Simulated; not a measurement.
Level of theory: DFT PBE, scalar-relativistic, plane waves, PAW. Settings: cutoff 420 eV, Γ-centred meshes spaced at most about 0.3 Å⁻¹, and about 0.25 Å⁻¹ or finer for metals (2π included), Gaussian smearing. No spin polarisation.

All energies are static (0 K, no zero-point motion).

Two relaxed structures of AlIn5As6:

A.

```xyz
12
Lattice="4.3186 0.0000 0.0000 -2.1593 3.7400 0.0000 0.0000 0.0000 21.1848" Properties=species:S:1:pos:R:3 pbc="T T T"
Al    0.0000    0.0000   10.5963
In    0.0000    0.0000    0.0014
In    0.0000    2.4934   17.5885
In    2.1593    1.2467   13.9957
In    0.0000    2.4934    7.1989
In    2.1593    1.2467    3.5988
As    0.0000    2.4934   20.2612
As    2.1593    1.2467   16.6657
As    0.0000    0.0000   13.0727
As    0.0000    2.4934    9.8886
As    2.1593    1.2467    6.2705
As    0.0000    0.0000    2.6741
```

B.

```xyz
12
Lattice="4.3088 0.0000 0.0000 -2.1544 3.7315 0.0000 0.0000 0.0000 21.2787" Properties=species:S:1:pos:R:3 pbc="T T T"
Al    0.0000    0.0000    3.5490
In    0.0000    0.0000   10.5816
In    0.0000    0.0000   17.8024
In    2.1544    1.2438    0.1378
In    2.1544    1.2438    6.9745
In    2.1544    1.2438   14.1921
As    0.0000    0.0000    6.0397
As    0.0000    0.0000   13.2612
As    0.0000    0.0000   20.4812
As    2.1544    1.2438    2.8306
As    2.1544    1.2438    9.6521
As    2.1544    1.2438   16.8716
```

Question: Which form is favoured at zero pressure, and by what margin per atom?

Answer: A is lower, by 8 meV/atom. A has Al and In ordered on zinc blende sites, space group P3m1 (No. 156), 28.5 Å³/atom and no gap on its mesh; B has Al and In ordered on wurtzite sites, space group P3m1 (No. 156), 28.5 Å³/atom and no gap. In A, around Al lie 4 As at 2.48–2.59 Å; In on its first site is surrounded by 4 As at 2.66–2.67 Å; around As on its first site lie 4 In at 2.66–2.67 Å; 9 more sites not described. In B, Al is surrounded by 4 As at 2.49–2.59 Å; In on its first site has 4 As at 2.66–2.68 Å; As on its first site is surrounded by 1 Al at 2.49 Å and 3 In at 2.66 Å; 9 more sites not described. Both come from invented guesses.

The k mesh leaves some 4 meV/atom of noise in the energy of each metallic cell. The zero gap of P3m1 at 28.5 Å³/atom may come from the functional, which often closes small gaps. Cells relaxed within their symmetry can be saddle points.
